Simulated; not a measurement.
What DFT gives for Co

```
Co
1.0
     0.01367    1.72250    1.77042
     1.78715    0.01901    1.76508
     1.79470    1.72472    0.01145
Co
1
Direct
  0.05944 0.97573 0.98317
```

Single point with PBE, with U_eff = 4.05 eV on Co d (all-electron-ortho-atomic projectors), spin-orbit coupling. Cutoff 420 eV, PAW datasets, 9×9×9 (shifted by 0, 0.5, 0.5 steps) k mesh, cold filling (width 0.0106 eV).

Magnetic state (reached from a saved solution, and it need not be the lowest): Co1 along (0.00, -0.58, -0.81).

Metal or insulator?

It is a metal, with about 0.56 states/eV a cell as the mean within 0.25 eV of the Fermi level, mostly Co d (67 %) and Co s (18 %).

Is the cell too large or too small?

The pressure is 32.1 GPa (compression positive), so with the atoms held at these fractions the cell would first expand. The principal stresses 28.0, 32.6, 35.6 GPa differ, so its shape would change too.

Give the spin moments.

Co1 1.82 μB of spin moment in Bader basins; net size 1.82 μB a cell.

Origin: a cell with some sites substituted, so it need not be a known compound. Caveats: the k mesh is coarse if the cell is a metal; atoms or cell far from equilibrium; the SCF threshold is loose for a stress.

The run behind this took 45 s on 2 threads (processor not recorded). The program was a development build.
